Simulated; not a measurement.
# A Zn vacancy and a Se vacancy, 7.32 Å apart on the ideal sites in zincblende ZnSe, 62 atoms, charge 0

All numbers come from an electronic-structure code (PAW, plane waves, no spin–orbit coupling) at the single k point (¼, ¼, ¼) without its symmetry partners. The atoms were relaxed with PBEsol in a fixed cell; other functionals are single points on those atoms unless said otherwise. The valence top and gap of the host come from its small cell on a dense mesh, with the band extrema sought between the mesh points, lined up by the mean potential, PBEsol gap 1.24 eV, HSE06 gap 2.50 eV, r²SCAN gap 1.94 eV.

Relaxed structure:

```xyz
62
Lattice="11.2667 0.0000 0.0000 0.0000 11.2667 0.0000 0.0000 0.0000 11.2667" Properties=species:S:1:pos:R:3 pbc="T T T"
Zn   10.9034   10.9043   10.9024
Zn   11.2639   11.2589    5.6744
Zn   11.2650    5.6726   11.2580
Zn   11.2604    5.6520    5.6528
Zn    5.6759   11.2582    0.0008
Zn    5.6504   11.2605    5.6505
Zn    5.6531    5.6497   11.2579
Zn    3.1954    3.1896   10.9331
Zn    2.8873    2.8858    5.7734
Zn    2.8275    8.3957   11.2639
Zn    2.8854    8.3792    5.5856
Zn    8.3948    2.8259    0.0030
Zn    8.3807    2.8838    5.5851
Zn    8.4221    8.4158   11.2597
Zn    8.3617    8.3623    5.7151
Zn    3.1889   10.9442    3.1888
Zn    2.8322    0.0029    8.3957
Zn    2.8890    5.7721    2.8865
Zn    2.8838    5.5909    8.3731
Zn    8.4053    0.0023    2.8331
Zn    8.4108   11.2564    8.4153
Zn    8.3783    5.5953    2.8811
Zn    8.3675    5.7210    8.3604
Zn   10.9391    3.1980    3.1866
Zn    0.0032    2.8235    8.3988
Zn    0.0076    8.3933    2.8248
Zn   11.2606    8.4206    8.4135
Zn    5.7783    2.8896    2.8815
Zn    5.5920    2.8845    8.3765
Zn    5.5877    8.3800    2.8795
Zn    5.7231    8.3597    8.3625
Se    1.4096    1.4066    7.0317
Se    1.4112    7.0291    1.4055
Se    1.4250    7.0391    7.0369
Se    7.0364    1.4023    1.4113
Se    7.0404    1.4239    7.0322
Se    7.0359    7.0394    1.4208
Se    6.8966    6.8926    6.8916
Se    4.2603    4.2560    1.4754
Se    4.3395    4.3374    6.9640
Se    4.2382    9.8355    1.3792
Se    4.2331    9.8356    7.0392
Se    9.8320    4.2484    1.3748
Se    9.8416    4.2280    7.0381
Se    9.8307    9.8259    1.4403
Se    9.8340    9.8370    7.0304
Se    4.2631    1.4791    4.2592
Se    4.2517    1.3762    9.8340
Se    4.3400    6.9645    4.3363
Se    4.2327    7.0364    9.8368
Se    9.8461    1.3820    4.2410
Se    9.8239    1.4412    9.8268
Se    9.8401    7.0399    4.2302
Se    9.8396    7.0329    9.8333
Se    1.4801    4.2598    4.2593
Se    1.3808    4.2428    9.8351
Se    1.3800    9.8349    4.2421
Se    1.4414    9.8309    9.8258
Se    6.9685    4.3395    4.3345
Se    7.0416    4.2301    9.8349
Se    7.0393    9.8387    4.2300
Se    7.0317    9.8327    9.8388
```

Chemical potentials μ are those of reference phases of the elements at zero temperature by the same functional (the usual solids, diamond for C, grey Sn, and the molecules H2, N2, O2, F2, Cl2, Br2 and S8).

| functional | E(defect) − E(host) − Σ nμ + q·E_VBM (eV) | monopole (eV) | alignment (eV) | formation energy at E_F = VBM (eV) | moment (μB) | wall time, shared host |
| --- | --- | --- | --- | --- | --- | --- |
| PBEsol | 4.63 | 0.00 | 0.00 | 4.63 | 0 (no spin) | 11 s on NVIDIA H100 (relaxation) |
| HSE06 | 5.18 | 0.00 | 0.00 | 5.18 | 0 (no spin) | 69 s on NVIDIA H100 |
| r²SCAN | 5.22 | 0.00 | 0.00 | 5.22 | 0 (no spin) | 12 s on NVIDIA H100 |

HSE06 one-electron levels near the gap (the ten most localised at most), from the host's valence top:

| level (eV) | spin | filling | atoms sharing it | element of the atom with most weight |
| --- | --- | --- | --- | --- |
| -0.27 | both | 2.00 | 4.8 | Se |
| 0.01 | both | 2.00 | 10.6 | Se |
| 0.01 | both | 2.00 | 10.6 | Se |

r²SCAN one-electron levels near the gap (the ten most localised at most), from the host's valence top:

```csv
level (eV),spin,filling,atoms sharing it,element of the atom with most weight
0.00,both,2.00,11.2,Se
0.00,both,2.00,11.2,Se
```

All elements are taken at their own reference at once; growth conditions shift these energies, within the limits that competing phases set.

One k point and a cell of this size can leave errors of several tenths of an eV in such numbers.
